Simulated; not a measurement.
Input

```yaml
crystal:
  lattice:
    - [2.9295905682, 0.0, 0.0]
    - [0.0, 2.9295905682, 0.0]
    - [0.0, 0.0, 2.9295905682]
  atoms:
    - { symbol: Zr, position: [0.0, 0.0, 0.0], spin: 1.0 }
hamiltonian:
  xc: pbe
  pseudopotentials:
    kind: paw
    paw:
      Zr: "pseudopotentials/Zr.paw"
basis:
  ecutwfc: 420
  fft_grid_basis: typed
kpoints:
  mp_grid: { grid: [11, 11, 11], shift: [0, 0, 0] }
magnetization:
  spin_polarized: true
scf:
  occupations: { method: fermi_dirac, width: 0.05 }
relax:
  max_steps: 60
  f_tol: 0.01
  cell: {}
```

Output

```
Engine: dft, aarch64-unknown-linux-gnu
Pseudopotentials: kind: paw
Pseudopotential: Zr, paw, valence charge 12, recommended cutoff 420 eV (normal) 
Functional definition: PBE
  parameter kappa = 0.804
  parameter beta = 0.06672455060314922
  exchange = pbe_x(kappa = kappa, mu = beta*pi^2/3)
  correlation = pbe_c(beta = beta)
Crystal: 1 atoms, lattice volume = 25.143 Å³
Basis set: ecut = 420 eV, 461 PW (Γ), exchange–correlation on 40×40×40 points (8 copies of the dense FFT grid, shifted against one another)
Bands: 11, of which v1, the nominal top of the filled ones, is band 6 counted from 1 (5 counted from 0)
Symmetry: 48 space group operations
Space group: Pm-3m (ITA 221), of the structure as read, at distance tolerance 2.9e-5 Å
Magnetic group: BNS 221.92 (UNI 1594), of the structure as read, at distance tolerance 2.9e-5 Å
k-points: 56 of 1331
Non-local potential: Zr, projectors of the file, l = 0: 3, l = 1: 2, l = 2: 2, l = 3: 2
PAW form: soft (Blöchl's): semilocal exchange-correlation on the pseudo side does not see the compensation charge
PAW one-centre angular grid: Zr, 590 points (default); XC on 64 Gauss nodes
Initial density: superposition of atomic densities (chi_scale 0.1, normalization cell)
Starting moments: Σ|m| = 1 μB on 1 of 1 site
Initial wavefunctions: pseudopotential atomic-orbital guess
Functional: x = pbe(κ = 0.804, μ = 0.2195149727645171), c = pbe(β = 0.06672455060314922)
iter 1 solved again at ethr=9.31e-4 eV; its pass at ethr=3.10e-3 eV (dr2=1.12e-1 eV) is discarded
SCF iter   1: F=—  HF=-4182.738851 eV  |F-HF|=—  |Δ(HF+E_count)|=         —  Δρ=2.04e-2 (↑2.04e-2 ↓7.63e-3)  dr2=1.13e-1  dr2_m=2.32e-2  M=0.770 μB ∫|m|=0.770 μB  β_m=0.30  ethr=9.31e-4  ⟨swp⟩=1.0  Hψ=8753  notcnv=0
Mixer restart at iter 1: flushing history
SCF iter   2: F=—  HF=-4182.881045 eV  |F-HF|=—  |Δ(HF+E_count)|=         —  Δρ=2.10e-2 (↑2.10e-2 ↓1.51e-2)  dr2=5.75e-2  dr2_m=5.98e-2  M=0.352 μB ∫|m|=0.352 μB  β_m=0.30  ethr=9.31e-4  ⟨swp⟩=2.0  Hψ=1646  notcnv=0
Mixer restart at iter 2: flushing history
SCF iter   3: F=—  HF=-4182.893313 eV  |F-HF|=—  |Δ(HF+E_count)|=   1.23e-2  Δρ=1.48e-2 (↑1.48e-2 ↓1.28e-2)  dr2=1.59e-2  dr2_m=3.71e-2  M=0.284 μB ∫|m|=0.284 μB  β_m=0.58  ethr=4.79e-4  ⟨swp⟩=2.6  Hψ=2022  notcnv=0
SCF iter   4: F=—  HF=-4182.956435 eV  |F-HF|=—  |Δ(HF+E_count)|=   6.31e-2  Δρ=4.83e-3 (↑4.52e-3 ↓4.83e-3)  dr2=5.80e-4  dr2_m=4.76e-3  M=0.125 μB ∫|m|=0.125 μB  β_m=0.71  ethr=1.33e-4  ⟨swp⟩=2.5  Hψ=2074  notcnv=0
...
SCF iter   2: F=—  HF=-4182.965535 eV  |F-HF|=—  |Δ(HF+E_count)|=   1.12e-7  Δρ=3.23e-6 (↑3.23e-6 ↓3.22e-6)  dr2=1.19e-9  dr2_m=2.42e-13  M=0.000 μB ∫|m|=0.000 μB  β_m=0.59  ethr=8.66e-11  ⟨swp⟩=2.3  Hψ=1890  notcnv=0
SCF iter   3: F=—  HF=-4182.965535 eV  |F-HF|=—  |Δ(HF+E_count)|=   2.51e-9  Δρ=5.59e-7 (↑5.59e-7 ↓5.59e-7)  dr2=3.45e-11  dr2_m=7.70e-14  M=0.000 μB ∫|m|=0.000 μB  β_m=0.61  ethr=9.96e-12  ⟨swp⟩=2.8  Hψ=1775  notcnv=0
SCF iter   4: F=—  HF=-4182.965535 eV  |F-HF|=—  |Δ(HF+E_count)|=  1.48e-10  Δρ=1.08e-7 (↑1.07e-7 ↓1.08e-7)  dr2=3.13e-12  dr2_m=3.27e-14  M=0.000 μB ∫|m|=0.000 μB  β_m=0.81  ethr=1.00e-12  ⟨swp⟩=2.0  Hψ=1828  notcnv=0
SCF iter   5: F=-4182.965535 eV  HF=-4182.965535 eV  |F-HF|=9.09e-13  |Δ(HF+E_count)|=  2.09e-11  Δρ=1.95e-8 (↑1.72e-8 ↓1.95e-8)  dr2=4.32e-13  dr2_m=2.69e-15  M=0.000 μB ∫|m|=0.000 μB  ethr=1.00e-12  ⟨swp⟩=3.3  Hψ=4347  notcnv=0
the starting moments were not kept: the SCF closed with an absolute magnetisation of 1.9e-7 μB, where they sum to 1 μB in size (1 site). That is at most 0.1 of that sum. Measured as dr2_m measures the in/out step, that magnetisation stands 4.9e-15 eV from none, at or under the dr2_threshold of 1.0e-11 eV: it is no larger than a step whose dr2_m would equal this threshold.
SCF 4 converged in 5 iterations: F = -4182.965535 eV  dr2 = 4.32e-13
relax step   4: F+E_penalty+E_count = -4182.96553513 eV  Δ(F+E_penalty+E_count) = +4.446e-5 eV  max|allowed force component| = 0.000e0 eV/Å  Δτ_max = 0.0000 Å  P = -0.020 GPa  Ω = 24.671 Å³  stress off target by 1.97e-2 GPa  SCF on the basis re-selected at this cell (its energy is not comparable with the rows above)  (5 SCF iters)
basis re-selected at this cell: Δ(F+E_penalty+E_count) = +4.446e-5 eV, ΔP = -0.001 GPa vs the last step (what re-selecting the basis moved, of the pressure what is left beyond the Pulay correction that the steps carried, after the strain that the cell walked since its last selection, with what the two solves' SCF thresholds leave and, on support functions, any second-order correction that the steps lacked; it is no measure of the basis error at this ecutwfc). This SCF's stress stands 1.97e-2 GPa from its target on what of the cell is left free (relax.cell.stress_tol is 5.00e-2 GPa) and its largest allowed force component is 0.00e0 eV/Å (relax.f_tol is 1.00e-2 eV/Å): within both
SCF converged after 5 iterations
Magnetization: 0.0000 μB (6.0000 up, 6.0000 down)
Absolute magnetization: 0.0000 μB (∫|ρ↑−ρ↓|, with the PAW one-centre terms)
Spin contamination: 0.0000 ħ² per cell (⟨S²⟩ above its minimum at these occupations)
Per-site moments (μB) at R_I (Å): [(1.1097317128168689e-7, 1.2008381818573863)]
Free energy (F): -4182.965535 eV
Harris-Foulkes:  -4182.965535 eV  (|F-HF|=9.09e-13)
Internal energy: -4182.952510 eV  (E = F + TS)
E sigma→0 (E₀):  -4182.959023 eV
Entropy (-TS):   -0.013025 eV (-13.025 meV/atom)
Fermi energy:    12.789467 eV
--- Per-component energies (eV) ---
  E_band       = -108.601459
  E_kinetic    = 333.446646
  E_local      = -691.932351  (includes V_loc(G=0)·N_el)
  E_nonlocal   = 82.227419
  E_hartree    = 219.572141
  E_xc         = -161.140677
  E_vxc        = -190.303863  (∫ρ·V_xc dr)
  E_paw        = -2954.643593  (= ΣΔE_a)
  E_vpaw       = -81.183602  (= ΣTr[D̂ρ^β])
  E_aug_tail   = 0.000025  (compensation charges beyond the density's cutoff)
  E_ewald      = -1010.482120
  E_smearing   = -0.013025  (= −TS)
  E_closure    = 0.000000  (closes the sum)
  Σ components = -4182.965535   (vs F -4182.965535, Δ=0.00e0)
--- Forces (eV/Å), atoms counted from 1 ---
  atom   1  Zr    -0.00000000     0.00000000    -0.00000000
  max |Σ_I F_I| component: 3.60e-33 eV/Å
--- Stress (GPa, compression-positive) ---
       -0.019654       0.000000      -0.000000
        0.000000      -0.019654       0.000000
       -0.000000       0.000000      -0.019654
  P = ⅓ Tr σ = -0.0197 GPa (-0.197 kbar)
--- Relaxed structure (3 steps of the walk, 3 accepted, 1 SCFs on fresh bases) ---
  F+E_penalty+E_count = -4182.96553513 eV   max|allowed force component| = 0.000e0 eV/Å   (the final SCF, on the basis selected at the relaxed cell)
  cell:  # Å, volume = 24.6707 Å³
    - [2.9111228651088155, 5.296307347064899e-34, 3.851859888774472e-34]
    - [5.296307347064899e-34, 2.9111228651088155, 0.0]
    - [3.851859888774472e-34, 0.0, 2.911122865108815]
  atoms:
    - { symbol: Zr, position: [0.0, 0.0, 0.0] }
```

Timing: a run of the PBE relaxation behind this took 8 s of wall time on 2 threads of Intel Xeon Platinum 8259CL (Skylake/Cascade Lake), with a peak memory of 0.41 GiB. Launch command: `dft run input.yaml --threads 2 --pin off --max-ram 6144MiB --backend cpu --events-out ev --progress --plain --runs-dir out`. The host was shared, so the time is rough. The program was a development build.
